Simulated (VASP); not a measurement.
# Lu (Im-3m) in VASP: single point with PBE

Aim: the single point of Lu with PBE.

Everything below comes from runs of VASP 6.6.1. Logs are shortened: lines on timing, memory, paths and dates and some standing lists are left out, and cuts for length are marked.

### 1 The structure

It takes space group Im-3m (No. 229, cubic). The conventional cell has a = 3.900 Å, b = 3.900 Å, c = 3.900 Å, α = 90.00°, β = 90.00°, γ = 90.00°. Around Lu (site symmetry m-3m) lie 8 Lu at 3.38 Å.

This isn't the form of Lu at room conditions, which is hcp.

### 2 Single point, PBE

Input file INCAR:

```
  PREC = Accurate
  ENCUT = 520
  EDIFF = 1E-6
  ISMEAR = -1
  SIGMA = 0.08
  LREAL = F
  LASPH = T
  NELM = 100
  ALGO = Fast
  ISIF = 2
  LWAVE = F
  LCHARG = T
  GGA = PE
  LELF = T
  LVHAR = T
  NBANDS = 18
```

Input file KPOINTS:

```
regular mesh
0
Gamma
  15 15 15
```

Input file POSCAR:

```
Lu
1.0
   -1.9499656895      1.9499656895      1.9499656895
    1.9499656895     -1.9499656895      1.9499656895
    1.9499656895      1.9499656895     -1.9499656895
Lu
1
Direct
    0.0000000000      0.0000000000      0.0000000000
```

Potentials or basis: VASP PAW PBE potentials, release 64 (Lu).

The run is started by

```console
cat potpaw_PBE.64/Lu/POTCAR > POTCAR
mpirun -np 1 vasp_std > vasp.out
```

OUTCAR:

```text
PREC = Accurate
   ENCUT = 520
   EDIFF = 1E-6
   ISMEAR = -1
   LREAL = F
   LASPH = T
   NELM = 100
   ISIF = 2
   GGA = PE

 ion  position               nearest neighbor table
   1  0.000  0.000  0.000-

  LATTYP: Found a body centered cubic cell.
 ALAT       =     3.8999313790

  Lattice vectors:

 A1 = (  -1.9499656895,   1.9499656895,   1.9499656895)
 A2 = (   1.9499656895,  -1.9499656895,   1.9499656895)
 A3 = (   1.9499656895,   1.9499656895,  -1.9499656895)

Analysis of symmetry for initial positions (statically):
=====================================================================
 Subroutine PRICEL returns:
 Original cell was already a primitive cell.

 Routine SETGRP: Setting up the symmetry group for a
 body centered cubic supercell.

 Subroutine GETGRP returns: Found 48 space group operations
 (whereof 48 operations were pure point group operations)
 out of a pool of 48 trial point group operations.

The static configuration has the point symmetry O_h .

Analysis of symmetry for dynamics (positions and initial velocities):
=====================================================================
 Subroutine PRICEL returns:
 Original cell was already a primitive cell.

 Routine SETGRP: Setting up the symmetry group for a
 body centered cubic supercell.

 Subroutine GETGRP returns: Found 48 space group operations
 (whereof 48 operations were pure point group operations)
 out of a pool of 48 trial point group operations.

The dynamic configuration has the point symmetry O_h .

 Subroutine INISYM returns: Found 48 space group operations
 (whereof 48 operations are pure point group operations),
 and found     1 'primitive' translations

----------------------------------------------------------------------------------------

                                     Primitive cell

  volume of cell :      29.6579

  direct lattice vectors                    reciprocal lattice vectors
    -1.949965689  1.949965689  1.949965689     0.000000000  0.256414768  0.256414768
     1.949965689 -1.949965689  1.949965689     0.256414768  0.000000000  0.256414768
     1.949965689  1.949965689 -1.949965689     0.256414768  0.256414768  0.000000000

  length of vectors
     3.377439647  3.377439647  3.377439647     0.362625243  0.362625243  0.362625243

  position of ions in fractional coordinates (direct lattice)
     0.000000000  0.000000000  0.000000000

  ion indices of the primitive-cell ions
   primitive index   ion index
                 1           1

----------------------------------------------------------------------------------------

 KPOINTS: regular mesh

Automatic generation of k-mesh.
 Grid dimensions read from file:
 generate k-points for:   15   15   15

 Generating k-lattice:

  Cartesian coordinates                     Fractional coordinates (reciprocal lattice)
     0.000000000  0.017094318  0.017094318     0.066666667  0.000000000  0.000000000
     0.017094318  0.000000000  0.017094318     0.000000000  0.066666667  0.000000000
     0.017094318  0.017094318  0.000000000     0.000000000  0.000000000  0.066666667

  Length of vectors
     0.024175016  0.024175016  0.024175016

  Shift w.r.t. Gamma in fractional coordinates (k-lattice)
     0.000000000  0.000000000  0.000000000

 Subroutine IBZKPT returns following result:
 ===========================================

 Found    120 irreducible k-points:

 Following reciprocal coordinates:
            Coordinates               Weight
  0.000000  0.000000  0.000000      1.000000
  0.066667  0.000000  0.000000     12.000000
  0.133333  0.000000  0.000000     12.000000
  0.200000  0.000000  0.000000     12.000000
  0.266667  0.000000  0.000000     12.000000
  0.333333  0.000000  0.000000     12.000000
[... 16 lines left out ...]
  0.333333  0.200000  0.000000     48.000000
  0.400000  0.200000  0.000000     24.000000
 [... further k-points ...]
   k-points           NKPTS =    120   k-points in BZ     NKDIM =    120   number of bands    NBANDS=     18
   number of dos      NEDOS =    301   number of ions     NIONS =      1
   total plane-waves  NPLWV =  21952
   dimension x,y,z NGX =    28 NGY =   28 NGZ =   28
   dimension x,y,z NGXF=    56 NGYF=   56 NGZF=   56
   ions per type =               1
   NGX,Y,Z   is equivalent  to a cutoff of  13.78, 13.78, 13.78 a.u.
   NGXF,Y,Z  is equivalent  to a cutoff of  27.56, 27.56, 27.56 a.u.
 SYSTEM =  unknown system
   PREC   = accura    normal or accurate (medium, high low for compatibility)
   ISTART =      0    job   : 0-new  1-cont  2-samecut
   ICHARG =      2    charge: 1-file 2-atom 10-const
   ISPIN  =      1    spin polarized calculation?
   LNONCOLLINEAR =      F non collinear calculations
   LSORBIT =      F    spin-orbit coupling
   LASPH  =      T    aspherical Exc in radial PAW
   ENCUT  =  520.0 eV  38.22 Ry    6.18 a.u.   6.28  6.28  6.28*2*pi/ulx,y,z
   NELM   =    100;   NELMIN=  2; NELMDL= -5     # of ELM steps
   EDIFF  = 0.1E-05   stopping-criterion for ELM
   LREAL  =      F    real-space projection
   EDIFFG = 0.1E-04   stopping-criterion for IOM
   NSW    =      0    number of steps for IOM
   IBRION =     -1    ionic relax: 0-MD 1-quasi-New 2-CG
   NFREE  =      0    steps in history (QN), initial steepest desc. (CG)
   ISIF   =      2    stress and relaxation
   ISYM   =      2    0-nonsym 1-usesym 2-fastsym
   POTIM  = 0.5000    time-step for ionic-motion
   TEBEG  =    0.0;   TEEND  =   0.0 temperature during run
   PSTRESS=    0.0 pullay stress
   NELECT =      25.0000    total number of electrons
   NUPDOWN=      -1.0000    fix difference up-down
   EMIN   =  10.00;   EMAX   =-10.00  energy-range for DOS
   EFERMI =   0.00;   METHOD = LEGACY
   ISMEAR =    -1;   SIGMA  =   0.08  broadening in eV -4-tet -1-fermi 0-gaus
   EFERMI_NEDOS =   21; number of points for ismear=-14 and -15
   IALGO  =     68    algorithm
   IMIX   =      4    mixing-type and parameters
     AMIX     =   0.40;   BMIX     =  1.00
     AMIX_MAG =   1.60;   BMIX_MAG =  1.00
  volume/ion in A,a.u.               =      29.66       200.14
  Fermi-wavevector in a.u.,A,eV,Ry     =   1.546469  2.922403 32.539233  2.391566
  Thomas-Fermi vector in A             =   2.651701
   LORBIT       =      0    0 simple, 1 ext, 2 COOP (PROOUT), +10 PAW based schemes
   GGA     = PE    functional components
   LHFCALC =     F    Hartree Fock is set to
   AEXX    =    0.0000 exact exchange contribution
   IVDW    =     0    specifies the selected vdW correction
   LEPSILON=     F    determine dielectric tensor
   LRPA    =     F    only Hartree local field effects (RPA)
 non-spin polarized calculation
 RMM-DIIS sequential band-by-band and
  energy-cutoff  :      520.00
  volume of cell :       29.66
 maximum number of plane-waves:       811
 NGX is ok and might be reduce to    28
   NGX = 13   NGY = 13   NGZ = 13

 number of electron      24.9999994 magnetization

 Free energy of the ion-electron system (eV)
  ---------------------------------------------------
  ext. energy  EPLUGINS =         0.00000000
  ---------------------------------------------------
  free energy    TOTEN  =        -4.40412325 eV

  energy without entropy =       -4.35697259  energy(sigma->0) =       -4.38054792

 E-fermi :   2.3010     XC(G=0): -10.5862

 val. band max:        2.2947208712   @ k =   0.2667   0.1333   0.1333
 cond. band min:       2.3147843145   @ k =   0.3333   0.1333   0.1333
 fundamental gap:      0.0200634433
 Fermi energy:         2.3010218864

 k-point     1 :       0.0000    0.0000    0.0000
  band No.  band energies     occupation
      1     -54.1387      2.00000
      2     -24.5669      2.00000
      3     -24.5669      2.00000
      4     -24.5669      2.00000
      5      -3.8086      2.00000
      6      -2.8908      2.00000
[... 10 lines left out ...]
     17       6.6076      0.00000
     18      13.8774      0.00000

 k-point     2 :       0.0667    0.0000    0.0000
  band No.  band energies     occupation
      1     -54.1374      2.00000
      2     -24.5881      2.00000
      3     -24.5737      2.00000
      4     -24.5670      2.00000
      5      -3.6806      2.00000
      6      -2.8896      2.00000
[... 10 lines left out ...]
     17       6.6065      0.00000
     18      14.0531      0.00000

 k-point     3 :       0.1333    0.0000    0.0000
  band No.  band energies     occupation
      1     -54.1338      2.00000
      2     -24.6474      2.00000
      3     -24.5928      2.00000
      4     -24.5671      2.00000
      5      -3.3079      2.00000
      6      -2.8867      2.00000
[... 10 lines left out ...]
     17       6.6156      0.00000
     18      14.2756      0.00000

 k-point     4 :       0.2000    0.0000    0.0000
  band No.  band energies     occupation
      1     -54.1285      2.00000
      2     -24.7333      2.00000
      3     -24.6208      2.00000
      4     -24.5672      2.00000
      5      -2.8832      2.00000
      6      -2.8725      2.00000
[... 375 lines left out ...]
      4     -24.6097      2.00000
      5      -2.8697      2.00000
      6      -2.8667      2.00000
[... 10 lines left out ...]
     17       8.5787      0.00000
     18      10.6942      0.00000

 k-point    23 :       0.3333    0.2000    0.0000
  band No.  band energies     occupation
      1     -54.1080      2.00000
      2     -24.9684      2.00000
      3     -24.7710      2.00000
      4     -24.6126      2.00000
      5      -2.8746      2.00000
      6      -2.8669      2.00000
[... 10 lines left out ...]
     17       9.3103      0.00000
     18       9.8788      0.00000

 k-point    24 :       0.4000    0.2000    0.0000
  band No.  band energies     occupation
      1     -54.1069      2.00000
      2     -24.9758      2.00000
      3     -24.7840      2.00000
      4     -24.6134      2.00000
      5      -2.8762      2.00000
      6      -2.8672      2.00000
[... 10 lines left out ...]
     17       9.1247      0.00000
     18      10.0595      0.00000

 [... further k-points ...]

------------------------ aborting loop because EDIFF is reached ----------------------------------------

  FORCE on cell =-STRESS in cart. coord.  units (eV):
  Direction    XX          YY          ZZ          XY          YZ          ZX
  --------------------------------------------------------------------------------------
  -------------------------------------------------------------------------------------
  Total        0.0121388      0.0121388      0.0121388      0.0000000      0.0000000      0.0000000
  in kB        0.6557624      0.6557624      0.6557624      0.0000000      0.0000000      0.0000000
  external PRESSURE =       0.6557624 kB  Pullay stress =       0.0000000 kB

 VOLUME and BASIS-vectors are now :
 -----------------------------------------------------------------------------
  energy-cutoff  :      520.00
  volume of cell :       29.66
      direct lattice vectors                 reciprocal lattice vectors
    -1.949965689  1.949965689  1.949965689     0.000000000  0.256414768  0.256414768
     1.949965689 -1.949965689  1.949965689     0.256414768  0.000000000  0.256414768
     1.949965689  1.949965689 -1.949965689     0.256414768  0.256414768  0.000000000

 POSITION                                       TOTAL-FORCE (eV/Angst)
 -----------------------------------------------------------------------------------
      0.00000      0.00000      0.00000         0.000000      0.000000      0.000000
 -----------------------------------------------------------------------------------
    total drift:                               -0.000000     -0.000000     -0.000000

  FREE ENERGIE OF THE ION-ELECTRON SYSTEM (eV)
  ---------------------------------------------------
  free  energy   TOTEN  =        -4.4041232460 eV

  energy  without entropy=       -4.3569725917  energy(sigma->0) =       -4.38054792
```

Run time: 66 s. Hardware: 1 thread of Intel Xeon Platinum 8559C (Emerald Rapids), shared host; peak memory 0.21 GiB.

What came out:

* Free energy: -4.4041 eV
* Pressure: 0.1 GPa
* Band gap on the k mesh: none (metal or under the smearing width)

Spin-orbit coupling is left out, which matters for the levels of Lu.
